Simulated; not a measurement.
Method: DFT PBE, scalar-relativistic, plane waves, PAW. All cells share a 420 eV cutoff and Γ-centred k meshes spaced at most about 0.3 Å⁻¹ (about 0.25 or finer for metals, 2π included). No spin polarisation.

Each guess is relaxed in cell and atoms at zero pressure, on a coarse mesh first where it starts far from rest and then on a converged one. The steps can't lower the symmetry of the start, but it can rise. Energies are static (0 K, no zero-point motion).

Two unrelaxed guesses for Ge₅Br:

A.

```xyz
6
Lattice="5.8378 0.0000 0.0000 -2.9189 5.0557 0.0000 0.0000 0.0000 9.1471" Properties=species:S:1:pos:R:3 pbc="T T T"
Ge    2.9189    1.6852    8.7495
Ge    1.0139    2.7851    2.2843
Ge    0.0000    4.5412    2.2843
Ge   -1.0139    2.7851    2.2843
Ge    2.9189    1.6852    7.4963
Br    0.0000    3.3705    3.3616
```

B.

```xyz
6
Lattice="0.0000 4.0011 4.0011 4.0011 0.0000 4.0011 4.0011 4.0011 0.0000" Properties=species:S:1:pos:R:3 pbc="T T T"
Ge    6.7355    6.7355    6.7355
Ge    5.2678    5.2678    6.7355
Ge    5.2678    6.7355    5.2678
Ge    6.7355    5.2678    5.2678
Ge    2.0006    2.0006    2.0006
Br    4.0011    4.0011    4.0011
```

**Question.** Which guess leads to the lower structure, and by how much?

**Answer.** A ends lower, by 65 meV/atom. A: P3m1 at 45.0 Å³/atom → P-6m2 at 29.7 Å³/atom; B: F-43m at 21.4 Å³/atom → F-43m at 21.4 Å³/atom. Counting Ge atoms around Br (those within 1.25 times the shortest such distance or 1.15 times the sum of covalent radii; the shortest distance is added where it is long for a bond), the end of A has Br 12 from 3.5 Å and the end of B has Br 16 from 3.3 Å. The end of A holds Ge–Ge bonds in all directions (shortest 2.55 Å); in the end of B the shortest Ge–Ge distance is 2.82 Å, near bonding range too. End of A. Conventional cell: a = 5.739 Å, c = 6.254 Å. Around Ge on a site of symmetry 3m lie 4 Ge at 2.55–2.64 Å and 3 Br at 3.57 Å; around Ge on a site of symmetry mm2 lie 4 Ge at 2.55–2.61 Å, 2 Ge at 3.13 Å and 2 Br at 3.47 Å; around Br lie 12 Ge at 3.47–3.57 Å (long contacts). End of B. Conventional cell: a = 8.014 Å. Ge on a site of symmetry 3m has 6 Ge at 2.82–2.85 Å, 3 Ge at 3.32 Å and 3 Br at 3.32 Å; around Ge on a site of symmetry -43m lie 12 Ge at 3.32 Å and 4 Br at 3.47 Å; Br has 16 Ge at 3.32–3.47 Å.

Ends held by symmetry can be saddle points. Neither end is the lowest form computed: that has space group P-6m2 (No. 187) and lies 127 meV/atom below the better end. Even the lowest of the cells shown lies +0.32 eV/atom against the elements. Some structure types and database cells were kept out of the candidates from the start, so a known form may be missing.
